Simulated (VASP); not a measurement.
Runs of VASP 6.6.1 on TaO2. The structure is trigonal, space group R-3m (No. 166). Conventional cell: a = 3.056 Å, b = 3.056 Å, c = 13.860 Å, α = 90.00°, β = 90.00°, γ = 120.00°. Ta (site symmetry -3m) is surrounded by 6 O at 2.09 Å. O (site symmetry 3m) is surrounded by 3 Ta at 2.09 Å. The cell was built by a generator and needn't be a form met in nature.

```csv
level,potentials or basis,spin,U,gap on the mesh (eV),pressure (GPa),moment (μB),largest force (eV/Å)
LDA+U,"VASP PAW LDA potentials, release 64 (Ta_pv, O)","collinear, random start",Ta d U = 2 eV,none,-9.3,0.15,0.88
PBE+U,"VASP PAW PBE potentials, release 64 (Ta_pv, O)","collinear, ferromagnetic start",Ta d U = 2 eV,none,(a),0.52,0.40
LDA+U,"VASP PAW LDA potentials, release 64 (Ta_pv, O)","collinear, ferromagnetic start",Ta d U = 2 eV,none,-9.2,0.13,0.87
PBE+U,"VASP PAW PBE potentials, release 64 (Ta_pv, O)",off,Ta d U = 2 eV,none,2.3,-,0.25
LDA+U,"VASP PAW LDA potentials, release 64 (Ta_pv, O)","collinear, zero start",Ta d U = 2 eV,none,-9.3,0.00,0.85
PBE+U,"VASP PAW PBE potentials, release 64 (Ta_pv, O)","collinear, random start",Ta d U = 5 eV,none,(b),0.93,0.29
LDA+U,"VASP PAW LDA potentials, release 64 (Ta_pv, O)","collinear, ferromagnetic start",Ta d U = 8 eV,none,4.6,1.00,0.66
LDA+U,"VASP PAW LDA potentials, release 64 (Ta_pv, O)",off,Ta d U = 8 eV,none,1.8,-,0.22
```

Alike in all rows: task single point; cell as given; k mesh 7 × 7 × 7; cutoff (eV) 520; smearing gaussian 0.05 eV.

Fill in the values left out.

(a) 2.8; (b) 9.8.

Caveats: an odd number of electrons without spin polarisation forces a metal (some runs); a magnetic or distorted state may lie lower (some runs); U without spin polarisation on a metal has little footing (some runs).

A k mesh can miss the band edges, and the runs leave out spin-orbit coupling on Ta.

A gap of «none» marks a metal or a gap under the smearing width.

Not every run made on this cell is shown here.

Wall time of the runs with 3 atoms in the input: LDA+U single point (5 runs), 44 s to 2.1 min each on one MPI rank of Intel Xeon Platinum 8488C (Sapphire Rapids); PBE+U single point (3 runs), 42 s to 3.6 min each on one MPI rank of Intel Xeon 6975P-C (Granite Rapids). Launch command: `mpirun -np 1 vasp_std > vasp.out`. This isn't a like-for-like benchmark. The hosts were shared with other jobs.
